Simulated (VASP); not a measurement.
# Settings for RbBr: harmonic vibrations of a molecule

RbBr, molecule in box, 2 atoms in the cell. RPBE, harmonic vibrations; PAW potentials Br, Rb_sv (PBE set). VASP 6.6.1.

Wanted: frequencies followed through the series within 10 cm⁻¹; zero-point energy within 0.003 eV.

Frequencies followed through the series: the series on displacements ran at EDIFF 1e-05, whose force noise it holds too.

The series start from Force threshold of the relaxation (eV/Å): -0.005; Electronic threshold EDIFF (eV): 1e-7; Cutoff ENCUT (eV): 250; Displacements per direction (NFREE): 2; Displacement POTIM (Å): 0.015; Method: IBRION 5; Precision mode and projectors: Accurate. Each series keeps the choices made before it, and each single choice may use up half of a tolerance. Times cover all steps of a run.

## Force threshold of the relaxation (eV/Å)

| Force threshold of the relaxation (eV/Å) | Frequencies followed through the series, largest deviation (cm⁻¹) | Zero-point energy (eV) | Time (s) |
|---|---|---|---|
| -0.05 | 0 | 0.0094 | 64 |
| -0.02 | 0 | 0.0094 | 63 |
| -0.01 | 0 | 0.0094 | 64 |
| -0.005 | 0 | 0.0094 | 69 |
| -0.002 (reference) | 0 | 0.0094 | 67 |

## Electronic threshold EDIFF (eV)

| Electronic threshold EDIFF (eV) | Frequencies followed through the series, largest deviation (cm⁻¹) | Zero-point energy (eV) | Time (s) |
|---|---|---|---|
| 0.0001 | 6 | 0.0090 | 33 |
| 1e-5 | 2 | 0.0093 | 45 |
| 1e-6 | 0 | 0.0094 | 55 |
| 1e-7 | 0 | 0.0094 | 64 |
| 1e-8 (reference) | 0 | 0.0094 | 70 |

## Cutoff ENCUT (eV)

| Cutoff ENCUT (eV) | Frequencies followed through the series, largest deviation (cm⁻¹) | Zero-point energy (eV) | Time (s) |
|---|---|---|---|
| 200 | 1 | 0.0094 | 34 |
| 250 | 0 | 0.0093 | 45 |
| 300 | 0 | 0.0093 | 61 |
| 350 (reference) | 0 | 0.0093 | 71 |

## Displacements per direction (NFREE)

| Displacements per direction (NFREE) | Frequencies followed through the series, largest deviation (cm⁻¹) | Zero-point energy (eV) | Time (s) |
|---|---|---|---|
| 1 | 1 | 0.0094 | 24 |
| 2 | 2 | 0.0094 | 34 |
| 4 (reference) | 0 | 0.0095 | 56 |

## Displacement POTIM (Å)

| Displacement POTIM (Å) | Frequencies followed through the series, largest deviation (cm⁻¹) | Zero-point energy (eV) | Time (s) |
|---|---|---|---|
| 0.015 | 0 | 0.0094 | 24 |
| 0.005 | 3 | 0.0093 | 21 |
| 0.03 | 1 | 0.0095 | 27 |
| 0.06 | 2 | 0.0095 | 29 |

## Method

| Method | Frequencies followed through the series, largest deviation (cm⁻¹) | Zero-point energy (eV) | Time (s) |
|---|---|---|---|
| IBRION 5 | 0 | 0.0094 | 24 |
| IBRION 6 | 1 | 0.0094 | 21 |
| IBRION 7 (perturbation theory) | 2 | 0.0095 | 49 |
| IBRION 8 (perturbation theory, symmetry) | 2 | 0.0096 | 38 |

## Precision mode and projectors

| Precision mode and projectors | Frequencies followed through the series, largest deviation (cm⁻¹) | Zero-point energy (eV) | Time (s) |
|---|---|---|---|
| Accurate | 0 | 0.0094 | 24 |
| Normal | 1 | 0.0094 | 16 |
| Normal, LREAL Auto | 0 | 0.0094 | 15 |

## Question

The rows run from the loosest to the tightest (no order: displacement POTIM, method, precision mode and projectors). For each series: choose the loosest value from which every tighter one stays within half of the tolerance; where there is no order, keep the first row unless others stay within half of the tolerance and take at least 30 % less time, and then take the fastest.

## Answer

- Force threshold of the relaxation (eV/Å): -0.05
- Electronic threshold EDIFF (eV): 1e-5
- Cutoff ENCUT (eV): 200
- Displacements per direction (NFREE): 1
- Displacement POTIM (Å): 0.015
- Method: IBRION 5
- Precision mode and projectors: Normal, LREAL Auto

- Force threshold of the relaxation (eV/Å): the chosen run and the next tighter one took the same steps, so the threshold itself isn't tested here.

## All choices together

| Input | Frequencies followed through the series, largest deviation (cm⁻¹) | Zero-point energy (eV) | Time (s) |
|---|---|---|---|
| EDIFF, PREC and one displacement a direction left to chance (naive) | 0 | 0.0095 | 32 |
| chosen settings | 0 | 0.0094 | 15 |
| reference settings throughout | 0 | 0.0094 | 189 |

The tolerance is met.

Values of the reference run: Frequencies followed through the series: 152.1 cm⁻¹.

## The input

INCAR.step1:
```
ALGO = Normal
EDIFF = 1E-8
EDIFFG = -0.05
ENCUT = 200
GGA = RP
IBRION = 2
ISIF = 2
ISMEAR = 0
ISYM = 0
LASPH = True
LCHARG = False
LREAL = Auto
LWAVE = False
NELM = 100
NSW = 150
POTIM = 0.5
PREC = Normal
SIGMA = 0.01
```

INCAR.step2:
```
ALGO = Normal
EDIFF = 1E-5
ENCUT = 200
GGA = RP
IBRION = 5
ISMEAR = 0
ISYM = 0
LASPH = True
LCHARG = False
LREAL = Auto
LWAVE = False
NELM = 100
NFREE = 1
NSW = 1
POTIM = 0.015
PREC = Normal
SIGMA = 0.01
```

KPOINTS:
```
k-points
0
Gamma
  1 1 1
```

POSCAR.step1:
```
RbBr
1.0
    9.0000000000      0.0000000000      0.0000000000
    0.0000000000      9.0000000000      0.0000000000
    0.0000000000      0.0000000000     12.0000000000
Br Rb
1 1
Direct
    0.5014444400      0.5023333300      0.3801356700
    0.5014444400      0.5023333300      0.6255310000
```

Commands (each step's output is kept before the next begins):
```
cat potpaw_PBE.64/Br/POTCAR potpaw_PBE.64/Rb_sv/POTCAR > POTCAR
cp INCAR.step1 INCAR
cp POSCAR.step1 POSCAR
mpirun -np 4 vasp_gam > vasp.out
cp CONTCAR POSCAR
cp INCAR.step2 INCAR
mpirun -np 4 vasp_gam > vasp.out
```

The naive input happens to agree within the tolerance here, in 32 s.

The chosen input took VASP 6.6.1 15 s on 4 cores (AMD EPYC 7R13 (Zen 3)), a shared host.
